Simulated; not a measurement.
Input

```yaml
crystal:
  lattice:
    - [4.9372599916, 0.0, 0.0]
    - [-2.4686299958, 4.2757925778, 0.0]
    - [0.0, 0.0, 7.9787399151]
  atoms:
    - { symbol: Hg, position: [0.3333333333, 0.6666666667, 0.25] }
    - { symbol: Hg, position: [0.6666666667, 0.3333333333, 0.75] }
hamiltonian:
  xc: rpbe
  pseudopotentials:
    kind: paw
    paw:
      Hg: "pseudopotentials/Hg.paw"
basis:
  ecutwfc: 420
  fft_grid_basis: typed
kpoints:
  mp_grid: { grid: [8, 8, 5], shift: [0, 0, 0] }
magnetization:
  spin_polarized: false
scf:
  occupations: { method: fermi_dirac, width: 0.1 }
  lower_state_search: "off"
output:
  stress: true
```

and its output:

```
Engine: dft, aarch64-unknown-linux-gnu
Pseudopotentials: kind: paw
Pseudopotential: Hg, paw, valence charge 20, recommended cutoff 420 eV (normal) 
Functional definition: RPBE
  parameter kappa = 0.804
  parameter beta = 0.06672455060314922
  exchange = rpbe_x(kappa = kappa, mu = beta*pi^2/3)
  correlation = pbe_c(beta = beta)
Crystal: 2 atoms, lattice volume = 168.437 Å³
Basis set: ecut = 420 eV, 3297 PW (Γ)
Bands: 24, of which v1, the nominal top of the filled ones, is band 20 counted from 1 (19 counted from 0)
Symmetry: 24 space group operations
Space group: P63/mmc (ITA 194), of the structure as read, at distance tolerance 5.5e-5 Å
k-points: 30 of 320
Non-local potential: Hg, projectors of the file, l = 0: 3, l = 1: 2, l = 2: 2, l = 3: 1
PAW form: soft (Blöchl's): semilocal exchange-correlation on the pseudo side does not see the compensation charge
PAW frozen core: Hg, regenerated for the run's functional, and the local potential with it (the file was generated under x = pbe(κ = 0.804, μ = 0.2195149727645171), c = pbe(β = 0.06672455060314922))
PAW one-centre angular grid: Hg, 590 points (default); XC on 64 Gauss nodes
Initial density: superposition of atomic densities (neutral atoms: chi_scale 0, normalization atom), corrected by the library's trained network
Initial wavefunctions: pseudopotential atomic-orbital guess
Functional: x = rpbe, c = pbe(β = 0.06672455060314922)
SCF iter   1: F=—  HF=-27656.625036 eV  |F-HF|=—  |Δ(HF+E_count)|=         —  Δρ=1.45e-3  dr2=7.69e-3  ethr=1.77e-3  ⟨swp⟩=5.6  Hψ=2922  notcnv=0
SCF iter   2: F=—  HF=-27656.623645 eV  |F-HF|=—  |Δ(HF+E_count)|=   1.39e-3  Δρ=5.63e-4  dr2=1.40e-3  ethr=1.92e-5  ⟨swp⟩=2.2  Hψ=1287  notcnv=0
SCF iter   3: F=—  HF=-27656.623267 eV  |F-HF|=—  |Δ(HF+E_count)|=   3.77e-4  Δρ=2.37e-4  dr2=2.03e-4  ethr=3.50e-6  ⟨swp⟩=2.6  Hψ=1080  notcnv=0
SCF iter   4: F=—  HF=-27656.623247 eV  |F-HF|=—  |Δ(HF+E_count)|=   2.07e-5  Δρ=5.37e-5  dr2=5.80e-6  ethr=5.07e-7  ⟨swp⟩=2.0  Hψ=1080  notcnv=0
SCF iter   5: F=—  HF=-27656.623259 eV  |F-HF|=—  |Δ(HF+E_count)|=   1.25e-5  Δρ=9.85e-6  dr2=1.35e-7  ethr=1.45e-8  ⟨swp⟩=2.0  Hψ=1080  notcnv=0
SCF iter   6: F=-27656.623260 eV  HF=-27656.623260 eV  |F-HF|=2.54e-8  |Δ(HF+E_count)|=   6.79e-7  Δρ=1.40e-6  dr2=4.94e-9  ethr=2.50e-10  ⟨swp⟩=4.9  Hψ=2437  notcnv=0
SCF 1 converged in 6 iterations: F = -27656.623260 eV  dr2 = 4.94e-9
SCF converged after 6 iterations
Free energy (F): -27656.623260 eV
Harris-Foulkes:  -27656.623260 eV  (|F-HF|=2.54e-8)
Internal energy: -27656.623260 eV  (E = F + TS)
E sigma→0 (E₀):  -27656.623260 eV
Fermi energy:    1.033499 eV
--- Per-component energies (eV) ---
  E_band       = -1279.229409
  E_kinetic    = 1211.787227
  E_local      = -8487.908055  (includes V_loc(G=0)·N_el)
  E_nonlocal   = 144.598058
  E_hartree    = 3633.359648
  E_xc         = -441.140990
  E_vxc        = -522.486465  (∫ρ·V_xc dr)
  E_paw        = -19922.106013  (= ΣΔE_a)
  E_vpaw       = -891.945445  (= ΣTr[D̂ρ^β])
  E_aug_tail   = 0.001897  (compensation charges beyond the density's cutoff)
  E_ewald      = -3795.100247
  E_core_change = -0.114787  (= ΣΔE_core)
  E_smearing   = -0.000000  (= −TS)
  E_closure    = -0.000000  (closes the sum)
  Σ components = -27656.623260   (vs F -27656.623260, Δ=0.00e0)
--- Stress (GPa, compression-positive) ---
        0.110797       0.000000       0.000000
        0.000000       0.110797       0.000000
        0.000000       0.000000       0.115131
  P = ⅓ Tr σ = 0.1122 GPa (1.122 kbar)
```

The RPBE equation of state behind this (2 atoms in its input) needed 1.8 s of wall time on 2 threads (processor not recorded). The program was a development build.
